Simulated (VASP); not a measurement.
# CaF2 in VASP: relaxation of the atoms with PBEsol

Aim: the relaxation of the atoms of CaF2 with PBEsol.

Everything below comes from runs of VASP 6.6.1. Logs are shortened: lines on timing, memory, paths and dates and some standing lists are left out, and cuts for length are marked.

## Step 1: The structure

The cell holds a slab with vacuum, 15 atoms: a = 3.837 Å, b = 3.837 Å, c = 28.097 Å, α = 90.00°, β = 90.00°, γ = 120.00°.

The cell was built by a generator and needn't be a form met in nature.

## Step 2: Relaxation of the atoms, PBEsol

The input, INCAR:

```
ALGO = Normal
DIPOL = 0.5 0.5 0.500
EDIFF = 1E-6
EDIFFG = -0.01
ENCUT = 520
GGA = PS
IBRION = 2
IDIPOL = 3
ISIF = 2
ISMEAR = 0
KPAR = 4
LASPH = True
LCHARG = False
LDIPOL = True
LREAL = False
LWAVE = False
NELM = 120
NSW = 90
PREC = Accurate
SIGMA = 0.03
```

The input, KPOINTS:

```
k-points
0
Gamma
  8 8 1
```

The input, POSCAR:

```
CaF2
1.0
    3.8367331600      0.0000000000      0.0000000000
   -1.9183665800      3.3227083400      0.0000000000
    0.0000000000      0.0000000000     28.0970845600
F Ca
10 5
Direct
    0.0000000000      0.0000000000      0.2491361700
    0.3333330000      0.6666670000      0.3048828900
    0.6666670000      0.3333330000      0.3606331800
    0.0000000000      0.0000000000      0.4163799100
    0.3333330000      0.6666670000      0.4721266400
    0.6666670000      0.3333330000      0.5278733600
    0.0000000000      0.0000000000      0.5836200900
    0.3333330000      0.6666670000      0.6393703800
    0.6666670000      0.3333330000      0.6951171100
    0.0000000000      0.0000000000      0.7508638300
    0.6666670000      0.3333330000      0.2770095300
    0.3333330000      0.6666670000      0.3885065500
    0.0000000000      0.0000000000      0.5000000000
    0.6666670000      0.3333330000      0.6114970200
    0.3333330000      0.6666670000      0.7229904700
```

Potentials or basis: VASP PAW PBE potentials, release 64 (F, Ca_sv).

Command:

```bash
$ cat potpaw_PBE.64/F/POTCAR potpaw_PBE.64/Ca_sv/POTCAR > POTCAR
$ mpirun -np 4 vasp_std > vasp.out
```

OUTCAR:

```text
EDIFF = 1E-6
   EDIFFG = -0.01
   ENCUT = 520
   GGA = PS
   IBRION = 2
   ISIF = 2
   ISMEAR = 0
   LASPH = True
   LREAL = False
   NELM = 120
   NSW = 90
   PREC = Accurate

 ion  position               nearest neighbor table
   1  0.000  0.000  0.249-  11 2.35  11 2.35  11 2.35
   2  0.333  0.667  0.305-  11 2.35  11 2.35  11 2.35  12 2.35
   3  0.667  0.333  0.361-  12 2.35  12 2.35  12 2.35  11 2.35
   4  0.000  0.000  0.416-  13 2.35  12 2.35  12 2.35  12 2.35
   5  0.333  0.667  0.472-  12 2.35  13 2.35  13 2.35  13 2.35
   6  0.667  0.333  0.528-  13 2.35  13 2.35  13 2.35  14 2.35
   7  0.000  0.000  0.584-  13 2.35  14 2.35  14 2.35  14 2.35
   8  0.333  0.667  0.639-  15 2.35  14 2.35  14 2.35  14 2.35
   9  0.667  0.333  0.695-  14 2.35  15 2.35  15 2.35  15 2.35
  10  0.000  0.000  0.751-  15 2.35  15 2.35  15 2.35
  11  0.667  0.333  0.277-   2 2.35   1 2.35   2 2.35   1 2.35   1 2.35   2 2.35   3 2.35
  12  0.333  0.667  0.389-   5 2.35   4 2.35   3 2.35   3 2.35   4 2.35   4 2.35   3 2.35   2 2.35

  13  0.000  0.000  0.500-   4 2.35   7 2.35   6 2.35   5 2.35   5 2.35   6 2.35   6 2.35   5 2.35

  14  0.667  0.333  0.611-   9 2.35   8 2.35   8 2.35   8 2.35   7 2.35   7 2.35   7 2.35   6 2.35

  15  0.333  0.667  0.723-   8 2.35   9 2.35  10 2.35   9 2.35  10 2.35  10 2.35   9 2.35

  LATTYP: Found a hexagonal cell.
 ALAT       =     3.8367331600
 C/A-ratio  =     7.3231792226

  Lattice vectors:

 A1 = (   3.8367331600,   0.0000000000,   0.0000000000)
 A2 = (  -1.9183665800,   3.3227083400,   0.0000000000)
 A3 = (   0.0000000000,   0.0000000000,  28.0970845600)

Analysis of symmetry for initial positions (statically):
=====================================================================
 Subroutine PRICEL returns:
 Original cell was already a primitive cell.

 Routine SETGRP: Setting up the symmetry group for a
 hexagonal supercell.

 Subroutine GETGRP returns: Found 12 space group operations
 (whereof 12 operations were pure point group operations)
 out of a pool of 24 trial point group operations.

The static configuration has the point symmetry D_3d.

Analysis of symmetry for dynamics (positions and initial velocities):
=====================================================================
 Subroutine PRICEL returns:
 Original cell was already a primitive cell.

 Routine SETGRP: Setting up the symmetry group for a
 hexagonal supercell.

 Subroutine GETGRP returns: Found 12 space group operations
 (whereof 12 operations were pure point group operations)
 out of a pool of 24 trial point group operations.

The dynamic configuration has the point symmetry D_3d.

 Subroutine INISYM returns: Found 12 space group operations
 (whereof 12 operations are pure point group operations),
 and found     1 'primitive' translations

----------------------------------------------------------------------------------------

                                     Primitive cell

  volume of cell :     358.1913

  direct lattice vectors                    reciprocal lattice vectors
     3.836733160  0.000000000  0.000000000     0.260638402  0.150479654  0.000000000
    -1.918366580  3.322708340  0.000000000     0.000000000  0.300959307  0.000000000
     0.000000000  0.000000000 28.097084560     0.000000000  0.000000000  0.035590881

  length of vectors
     3.836733160  3.836733122 28.097084560     0.300959304  0.300959307  0.035590881

  position of ions in fractional coordinates (direct lattice)
     0.000000000  0.000000000  0.249136170
     0.333333000  0.666667000  0.304882890
     0.666667000  0.333333000  0.360633180
     0.000000000  0.000000000  0.416379910
     0.333333000  0.666667000  0.472126640
     0.666667000  0.333333000  0.527873360
     0.000000000  0.000000000  0.583620090
     0.333333000  0.666667000  0.639370380
     0.666667000  0.333333000  0.695117110
     0.000000000  0.000000000  0.750863830
     0.666667000  0.333333000  0.277009530
     0.333333000  0.666667000  0.388506550
     0.000000000  0.000000000  0.500000000
     0.666667000  0.333333000  0.611497020
     0.333333000  0.666667000  0.722990470

  ion indices of the primitive-cell ions
   primitive index   ion index
                 1           1
                 2           2
                 3           3
                 4           4
                 5           5
                 6           6
                 7           7
                 8           8
                 9           9
                10          10
                11          11
                12          12
                13          13
                14          14
                15          15

----------------------------------------------------------------------------------------

 KPOINTS: k-points

Automatic generation of k-mesh.
 Grid dimensions read from file:
 generate k-points for:    8    8    1

 Generating k-lattice:

  Cartesian coordinates                     Fractional coordinates (reciprocal lattice)
     0.032579800  0.018809957  0.000000000     0.125000000  0.000000000  0.000000000
     0.000000000  0.037619913  0.000000000     0.000000000  0.125000000  0.000000000
     0.000000000  0.000000000  0.035590881     0.000000000  0.000000000  1.000000000

  Length of vectors
     0.037619913  0.037619913  0.035590881

  Shift w.r.t. Gamma in fractional coordinates (k-lattice)
     0.000000000  0.000000000  0.000000000

 Subroutine IBZKPT returns following result:
 ===========================================

 Found     10 irreducible k-points:

 Following reciprocal coordinates:
            Coordinates               Weight
  0.000000  0.000000  0.000000      1.000000
  0.125000 -0.000000  0.000000      6.000000
  0.250000 -0.000000  0.000000      6.000000
  0.375000  0.000000  0.000000      6.000000
  0.500000 -0.000000  0.000000      3.000000
  0.125000  0.125000  0.000000      6.000000
  0.250000  0.125000  0.000000     12.000000
  0.375000  0.125000  0.000000     12.000000
  0.250000  0.250000  0.000000      6.000000
  0.375000  0.250000  0.000000      6.000000
   k-points           NKPTS =     10   k-points in BZ     NKDIM =     10   number of bands    NBANDS=     72
   number of dos      NEDOS =    301   number of ions     NIONS =     15
   total plane-waves  NPLWV = 189000
   dimension x,y,z NGX =    30 NGY =   30 NGZ =  210
   dimension x,y,z NGXF=    60 NGYF=   60 NGZF=  420
   ions per type =              10   5
   NGX,Y,Z   is equivalent  to a cutoff of  13.00, 13.00, 12.43 a.u.
   NGXF,Y,Z  is equivalent  to a cutoff of  26.00, 26.00, 24.85 a.u.
 SYSTEM =  unknown system
   PREC   = accura    normal or accurate (medium, high low for compatibility)
   ISTART =      0    job   : 0-new  1-cont  2-samecut
   ICHARG =      2    charge: 1-file 2-atom 10-const
   ISPIN  =      1    spin polarized calculation?
   LNONCOLLINEAR =      F non collinear calculations
   LSORBIT =      F    spin-orbit coupling
   LASPH  =      T    aspherical Exc in radial PAW
   ENCUT  =  520.0 eV  38.22 Ry    6.18 a.u.   7.13  7.13 52.24*2*pi/ulx,y,z
   NELM   =    120;   NELMIN=  2; NELMDL= -5     # of ELM steps
   EDIFF  = 0.1E-05   stopping-criterion for ELM
   LREAL  =      F    real-space projection
   EDIFFG = -.1E-01   stopping-criterion for IOM
   NSW    =     90    number of steps for IOM
   IBRION =      2    ionic relax: 0-MD 1-quasi-New 2-CG
   NFREE  =      1    steps in history (QN), initial steepest desc. (CG)
   ISIF   =      2    stress and relaxation
   ISYM   =      2    0-nonsym 1-usesym 2-fastsym
   POTIM  = 0.5000    time-step for ionic-motion
   TEBEG  =    0.0;   TEEND  =   0.0 temperature during run
   PSTRESS=    0.0 pullay stress
   NELECT =     120.0000    total number of electrons
   NUPDOWN=      -1.0000    fix difference up-down
   EMIN   =  10.00;   EMAX   =-10.00  energy-range for DOS
   EFERMI =   0.00;   METHOD = LEGACY
   ISMEAR =     0;   SIGMA  =   0.03  broadening in eV -4-tet -1-fermi 0-gaus
   EFERMI_NEDOS =   21; number of points for ismear=-14 and -15
   IALGO  =     38    algorithm
   IMIX   =      4    mixing-type and parameters
     AMIX     =   0.40;   BMIX     =  1.00
     AMIX_MAG =   1.60;   BMIX_MAG =  1.00
  volume/ion in A,a.u.               =      23.88       161.15
  Fermi-wavevector in a.u.,A,eV,Ry     =   1.137008  2.148634 17.589440  1.292787
  Thomas-Fermi vector in A             =   2.273713
   LORBIT       =      0    0 simple, 1 ext, 2 COOP (PROOUT), +10 PAW based schemes
   GGA     = PS    functional components
   LHFCALC =     F    Hartree Fock is set to
   AEXX    =    0.0000 exact exchange contribution
   IVDW    =     0    specifies the selected vdW correction
   LEPSILON=     F    determine dielectric tensor
   LRPA    =     F    only Hartree local field effects (RPA)
 conjugate gradient relaxation of ions
 non-spin polarized calculation
 Gauss-broadening in eV      SIGMA  =   0.03
  energy-cutoff  :      520.00
  volume of cell :      358.19
 maximum number of plane-waves:      9689
 NGX is ok and might be reduce to    30
   NGX = 15   NGY = 15   NGZ =105

--------------------------------------- Ionic step        1  -------------------------------------------

 number of electron     119.9999984 magnetization

 Free energy of the ion-electron system (eV)
  ---------------------------------------------------
  ext. energy  EPLUGINS =         0.00000000
  ---------------------------------------------------
  free energy    TOTEN  =       -88.83315813 eV

  energy without entropy =      -88.83315813  energy(sigma->0) =      -88.83315813

------------------------ aborting loop because EDIFF is reached ----------------------------------------

  FORCE on cell =-STRESS in cart. coord.  units (eV):
  Direction    XX          YY          ZZ          XY          YZ          ZX
  --------------------------------------------------------------------------------------
  -------------------------------------------------------------------------------------
  Total       -2.6621738     -2.6621737     -0.3408888     -0.0000000      0.0000000      0.0000000
  in kB      -11.9078104    -11.9078101     -1.5247837     -0.0000000      0.0000000      0.0000000
  external PRESSURE =      -8.4468014 kB  Pullay stress =       0.0000000 kB
[... 128 lines left out ...]
  FREE ENERGIE OF THE ION-ELECTRON SYSTEM (eV)
  ---------------------------------------------------
  free  energy   TOTEN  =       -88.8353403045 eV

  energy  without entropy=      -88.8353403045  energy(sigma->0) =      -88.83534030

 vacuum level on the upper side and lower side of the slab       (xc-potential included)        -0.014         0.004

[... ionic steps 4 to 7 ...]

--------------------------------------- Ionic step        8  -------------------------------------------

 number of electron     119.9999998 magnetization

------------------------ aborting loop because EDIFF is reached ----------------------------------------
[... 93 lines left out ...]
--------------------------------------- Ionic step       10  -------------------------------------------

 number of electron     119.9999997 magnetization

 dipolmoment           0.000000      0.000000     -0.001307 electrons x Angstroem

 Free energy of the ion-electron system (eV)
  ---------------------------------------------------
  ext. energy  EPLUGINS =         0.00000000
  ---------------------------------------------------
  free energy    TOTEN  =       -88.83581860 eV

  energy without entropy =      -88.83581860  energy(sigma->0) =      -88.83581860

 E-fermi :  -3.9105     XC(G=0):  -5.9637

 val. band max:       -4.0842486702   @ k =   0.5000  -0.0000   0.0000
 cond. band min:       2.7527199048   @ k =   0.0000   0.0000   0.0000
 fundamental gap:      6.8369685750
 Fermi energy:        -3.9105110637

 k-point     1 :       0.0000    0.0000    0.0000
  band No.  band energies     occupation
      1     -40.0597      2.00000
      2     -40.0409      2.00000
      3     -39.8868      2.00000
      4     -39.8666      2.00000
      5     -39.8560      2.00000
      6     -24.1801      2.00000
[... 739 lines left out ...]
     71       5.5514      0.00000
     72       5.6650      0.00000

------------------------ aborting loop because EDIFF is reached ----------------------------------------

 vacuum level on the upper side and lower side of the slab       (xc-potential included)        -0.094        -0.075

  FORCE on cell =-STRESS in cart. coord.  units (eV):
  Direction    XX          YY          ZZ          XY          YZ          ZX
  --------------------------------------------------------------------------------------
  -------------------------------------------------------------------------------------
  Total       -2.7833477     -2.7833476     -0.2204554      0.0000000      0.0000000      0.0000000
  in kB      -12.4498171    -12.4498167     -0.9860892      0.0000000      0.0000000      0.0000000
  external PRESSURE =      -8.6285743 kB  Pullay stress =       0.0000000 kB
[... 30 lines left out ...]
  FREE ENERGIE OF THE ION-ELECTRON SYSTEM (eV)
  ---------------------------------------------------
  free  energy   TOTEN  =       -88.8358185950 eV

  energy  without entropy=      -88.8358185950  energy(sigma->0) =      -88.83581860

 reached required accuracy - stopping structural energy minimisation

 vacuum level on the upper side and lower side of the slab         3.895         3.913
```

It took 20 min on 4 MPI ranks of Intel Xeon Platinum 8259CL at 2.50GHz (Skylake/Cascade Lake), shared host; peak memory 0.6 GiB.

What came out:

```yaml
Free_energy: -88.8358 eV
Energy_gained_by_relaxing: 0.2 meV/atom
Ionic_steps: 10
Largest_force_after_relaxing: 0.006 eV/Å
Band_gap_on_the_k_mesh: 6.84 eV, indirect (least direct gap 7.05 eV)
```

Forces in eV/Å, atoms in the order of the input:
```
F    0.000  0.000 -0.005
F    0.000  0.000 -0.006
F    0.000  0.000 -0.002
F    0.000  0.000 -0.004
F    0.000  0.000  0.000
F    0.000  0.000  0.000
F    0.000  0.000  0.004
F    0.000  0.000  0.002
F    0.000  0.000  0.006
F    0.000  0.000  0.005
Ca   0.000  0.000 -0.004
Ca   0.000  0.000 -0.006
Ca   0.000  0.000  0.000
Ca   0.000  0.000  0.006
Ca   0.000  0.000  0.004
```

Step by step:
| step | energy change (eV) | largest force (eV/Å) | pressure (GPa) |
| --- | --- | --- | --- |
| 1 | 0.0000 | 0.0748 | -0.84 |
| 2 | -0.0015 | 0.0517 | -0.85 |
| 3 | -0.0022 | 0.0573 | -0.85 |
| 4 | -0.0022 | 0.0488 | -0.85 |
| 5 | -0.0026 | 0.0194 | -0.86 |
| 6 | -0.0026 | 0.0153 | -0.86 |
| 7 | -0.0026 | 0.0132 | -0.86 |
| 8 | -0.0026 | 0.0122 | -0.86 |
| 9 | -0.0026 | 0.0117 | -0.86 |
| 10 | -0.0027 | 0.0062 | -0.86 |

Final structure:
```cif
data_structure
_symmetry_space_group_name_H-M 'P 1'
_symmetry_Int_Tables_number 1
_cell_length_a 3.8367
_cell_length_b 3.8367
_cell_length_c 28.0971
_cell_angle_alpha 90.000
_cell_angle_beta 90.000
_cell_angle_gamma 120.000
_cell_volume 358.19
loop_
_atom_site_label
_atom_site_type_symbol
_atom_site_fract_x
_atom_site_fract_y
_atom_site_fract_z
_atom_site_occupancy
F1 F 0.00000 0.00000 0.24878 1
F2 F 0.33333 0.66667 0.30530 1
F3 F 0.66667 0.33333 0.36025 1
F4 F 0.00000 0.00000 0.41630 1
F5 F 0.33333 0.66667 0.47211 1
F6 F 0.66667 0.33333 0.52789 1
F7 F 0.00000 0.00000 0.58370 1
F8 F 0.33333 0.66667 0.63975 1
F9 F 0.66667 0.33333 0.69470 1
F10 F 0.00000 0.00000 0.75122 1
Ca1 Ca 0.66667 0.33333 0.27719 1
Ca2 Ca 0.33333 0.66667 0.38840 1
Ca3 Ca 0.00000 0.00000 0.50000 1
Ca4 Ca 0.66667 0.33333 0.61160 1
Ca5 Ca 0.33333 0.66667 0.72281 1
```

Caveat: the PAW data sets were made with another functional, which shifts forces and pressure a little. As with any semilocal functional, this PBEsol gap is likely too small.
